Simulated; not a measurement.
SnGe3O8 on the sites of tetragonal HfO2 (relaxed group Pmm2) (it has left that coordination) at its r2SCAN geometry, run at 3 levels of theory. No magnetic order and no zero-point or thermal motion; the cell was built from a prototype and may be hypothetical.

The PBE+SOC input:
```yaml
crystal:
  lattice:
    - [3.6404974103, 0.0, 0.0]
    - [0.0, 6.006008084, 0.0]
    - [0.0, 0.0, 5.9224236471]
  atoms:
    - { symbol: Ge, position: [0.5, 0.0, 0.5707299068] }
    - { symbol: Ge, position: [0.0, 0.7526033874, -0.0552051662] }
    - { symbol: O, position: [0.5, 0.7776663569, 0.3770994836] }
    - { symbol: O, position: [0.0, 0.0, 0.1068967652] }
    - { symbol: O, position: [0.0, 0.0, 0.6721961855] }
    - { symbol: O, position: [0.5, 0.7591018748, 0.8358553654] }
    - { symbol: Sn, position: [0.5, 0.5, 0.5372300818] }
    - { symbol: Ge, position: [0.0, 0.2473966126, -0.0552051662] }
    - { symbol: O, position: [0.5, 0.2223336431, 0.3770994836] }
    - { symbol: O, position: [0.0, 0.5, 0.1121079723] }
    - { symbol: O, position: [0.0, 0.5, 0.6853397232] }
    - { symbol: O, position: [0.5, 0.2408981252, 0.8358553654] }
kpoints:
  mp_grid: { grid: [8, 4, 4] }
  band_path:
    path:
      - [0.0, 0.0, 0.0]
      - [0.5, 0.0, 0.0]
      - [0.5, 0.5, 0.0]
      - [0.0, 0.5, 0.0]
      - [0.0, 0.0, 0.5]
      - [0.5, 0.0, 0.5]
      - [0.5, 0.5, 0.5]
      - [0.0, 0.5, 0.5]
      - [0.291667, 0.0, -0.5]
    npoints: 1
hamiltonian:
  xc: pbe
scf:
  occupations: { method: fixed }
  n_extra_bands: 14
magnetization:
  noncollinear: true
  spin_orbit: true
output:
  forces: true
  stress: true
  eigenvalues: true
  write_density: true
  write_potential: true
  elf: true
  volumetric_format: npy
```

Main results, then, where recorded, the levels near the gap in eV from the Fermi energy (columns number the bands from 0), one row a point of the path (Γ, X, S, Y, Z, U, R, T, Z–U (0.58)):
```
Crystal: 12 atoms, lattice volume = 129.493 Å³
Symmetry: 4 space group operations + 4 with time reversal
Magnetic group: BNS 25.58 (UNI 156)
```
```
Basis set: ecut = 420 eV, 2519 PW (Γ)
Bands: 118, of which v1, the nominal top of the filled ones, is band 104 counted from 1 (103 counted from 0)
k-points: 45 of 128 (time reversal used)
Free energy (F): -23447.998459 eV
Fermi energy:    8.517769 eV
--- Forces (eV/Å), atoms counted from 1 ---
  atom   1  Ge      0.00000      0.00000      0.26754
  atom   2  Ge      0.00000    -0.05077    -0.14214
  atom   3  O       0.00000    -0.04297    -0.58371
  atom   4  O       0.00000      0.00000      0.61789
  atom   5  O       0.00000      0.00000      0.02076
  atom   6  O       0.00000    -0.01584    -0.00086
  atom   7  Sn      0.00000      0.00000    -0.04080
  atom   8  Ge      0.00000      0.05077    -0.14214
  atom   9  O       0.00000      0.04297    -0.58371
  atom  10  O       0.00000      0.00000      0.52606
  atom  11  O       0.00000      0.00000      0.06201
  atom  12  O       0.00000      0.01584    -0.00086
--- Stress (GPa, compression-positive) ---
        8.685645       0.000000       0.000000
        0.000000       9.588680       0.000000
        0.000000       0.000000       8.460598
  P = ⅓ Tr σ = 8.9116 GPa (89.116 kbar)
```

The PBE+SOC gap is indirect, 1.87 eV (Z–U (0.58 of the way from Z) to Γ), below the direct gap of 2.07 eV at Γ.

HSE06. Against the first input these blocks differ (the band path and keys that only write files left aside):
```yaml
kpoints:
  mp_grid: { grid: [4, 4, 4] }
hamiltonian:
  xc: hse06
scf:
  occupations: { method: fixed }
  n_extra_bands: 7
```
(magnetization left out)

```
Basis set: ecut = 420 eV, 2519 PW (Γ)
Bands: 59, of which v1, the nominal top of the filled ones, is band 52 counted from 1 (51 counted from 0)
k-points: 27 of 64 (time reversal used)
Exchange kernel: α = 0.2500, screened, ω = 0.2079 Å⁻¹, Wigner–Seitz truncation, v(0) = 1038.8924 eV·Å³, q-mesh 4×4×4
hybrid outer 1: dexx = +5.915e-2 eV, tail = 2.98e-4 eV
hybrid outer 2: dexx = +4.578e-6 eV, tail = 1.09e-7 eV, Δε = 4.14e-3 eV, ΔF = 2.99e-2 eV/Å
hybrid outer 3: dexx = +2.953e-9 eV, tail = 2.28e-9 eV, Δε = 8.25e-5 eV, ΔF = 2.00e-4 eV/Å
Free energy (F): -23450.837547 eV
Fermi energy:    7.255022 eV
--- Forces (eV/Å), atoms counted from 1 ---
  atom   1  Ge      0.00000      0.00000    -0.02732
  atom   2  Ge      0.00000      0.00349      0.02551
  atom   3  O       0.00000    -0.13512      0.28467
  atom   4  O       0.00000      0.00000    -0.26995
  atom   5  O       0.00000      0.00000      0.06857
  atom   6  O       0.00000      0.03025    -0.04284
  atom   7  Sn      0.00000      0.00000    -0.02640
  atom   8  Ge      0.00000    -0.00349      0.02551
  atom   9  O       0.00000      0.13512      0.28467
  atom  10  O       0.00000      0.00000    -0.26247
  atom  11  O       0.00000      0.00000    -0.01713
  atom  12  O       0.00000    -0.03025    -0.04284
--- Stress (GPa, compression-positive) ---
       -1.436412       0.000000       0.000000
        0.000000      -2.013622       0.000000
        0.000000       0.000000      -0.981872
  P = ⅓ Tr σ = -1.4773 GPa (-14.773 kbar)
```
```tsv
band_49	band_50	band_51	band_52	band_53	band_54
-0.675	-0.226	-0.111	3.575	5.866	5.890
-0.673	-0.542	-0.305	6.536	6.775	8.626
-0.916	-0.904	-0.757	7.778	8.053	8.275
-0.531	-0.340	-0.176	5.643	5.783	6.540
-0.726	-0.673	-0.348	4.930	5.878	6.152
-0.777	-0.289	-0.198	6.719	6.970	8.616
-0.429	-0.127	-0.059	8.006	8.406	8.466
-0.879	-0.544	-0.297	5.843	5.870	6.716
-0.750	-0.533	0.016	6.131	6.542	7.276
```

The HSE06 gap is indirect, 3.56 eV (Z–U (0.58 of the way from Z) to Γ), below the direct gap of 3.69 eV at Γ. The mean pressure at these positions is -1.5 GPa, compression counted positive. The stress of a hybrid is loosely converged here.

PBE0. Against the first input these blocks differ (the band path and keys that only write files left aside):
```yaml
kpoints:
  mp_grid: { grid: [4, 4, 4] }
hamiltonian:
  xc: pbe0
scf:
  occupations: { method: fixed }
  n_extra_bands: 7
```
(magnetization left out)

```
Basis set: ecut = 420 eV, 2519 PW (Γ)
Bands: 59, of which v1, the nominal top of the filled ones, is band 52 counted from 1 (51 counted from 0)
k-points: 27 of 64 (time reversal used)
Exchange kernel: α = 0.2500, full range, Wigner–Seitz truncation, v(0) = 13680.9603 eV·Å³, q-mesh 4×4×4
hybrid outer 1: dexx = +7.542e-2 eV, tail = 3.22e-4 eV
hybrid outer 2: dexx = +4.898e-6 eV, tail = 1.28e-7 eV, Δε = 3.81e-3 eV, ΔF = 2.63e-2 eV/Å
hybrid outer 3: dexx = +3.815e-9 eV, tail = 3.09e-9 eV, Δε = 8.99e-5 eV, ΔF = 1.39e-4 eV/Å
Free energy (F): -23450.800887 eV
Fermi energy:    6.854435 eV
--- Forces (eV/Å), atoms counted from 1 ---
  atom   1  Ge      0.00000      0.00000    -0.04732
  atom   2  Ge      0.00000      0.00408      0.04456
  atom   3  O       0.00000    -0.13631      0.28362
  atom   4  O       0.00000      0.00000    -0.27167
  atom   5  O       0.00000      0.00000      0.06808
  atom   6  O       0.00000      0.02839    -0.04238
  atom   7  Sn      0.00000      0.00000    -0.03742
  atom   8  Ge      0.00000    -0.00408      0.04456
  atom   9  O       0.00000      0.13631      0.28362
  atom  10  O       0.00000      0.00000    -0.26226
  atom  11  O       0.00000      0.00000    -0.02109
  atom  12  O       0.00000    -0.02839    -0.04238
--- Stress (GPa, compression-positive) ---
       -1.591420       0.000000       0.000000
        0.000000      -2.050783       0.000000
        0.000000       0.000000      -1.099958
  P = ⅓ Tr σ = -1.5807 GPa (-15.807 kbar)
```
```tsv
band_49	band_50	band_51	band_52	band_53	band_54
-0.671	-0.224	-0.100	4.293	6.627	6.651
-0.675	-0.544	-0.308	7.298	7.542	9.407
-0.919	-0.909	-0.766	8.560	8.826	9.054
-0.527	-0.344	-0.173	6.405	6.544	7.311
-0.735	-0.671	-0.353	5.682	6.643	6.920
-0.784	-0.293	-0.202	7.483	7.740	9.395
-0.433	-0.130	-0.063	8.791	9.187	9.248
-0.880	-0.550	-0.302	6.603	6.634	7.490
-0.757	-0.537	0.016	6.893	7.310	8.047
```

With PBE0 the valence top lies at Z–U (0.58 of the way from Z) and the conduction bottom at Γ, 4.28 eV higher; the smallest vertical gap, at Γ, is 4.39 eV. With the atoms held, the mean pressure is -1.6 GPa (compression positive). (The program warns that its thresholds are loose for a hybrid's stress.)

Small level splittings and stresses of the hybrids carry the error of their coarser meshes.

Totals of different functionals, or with and without spin-orbit coupling, can't be compared.

Only the levels marked +SOC include spin-orbit coupling.

Cost: 6 timed runs behind this (inputs of 12 atoms) took 8.2 s to 2.2 min of wall time each (median 63 s), on one NVIDIA H100 GPU, with 2 threads of AMD EPYC 7R13 (Zen 3). Among them: PBE band structure, 8.2 s; r2SCAN relaxation, 45 s; HSE06 single point, 82 s; PBE0 single point, 99 s; PBE relaxation, 2.2 min. Each time covers all that its run computed. The hosts were shared with other jobs. The program was a development build.
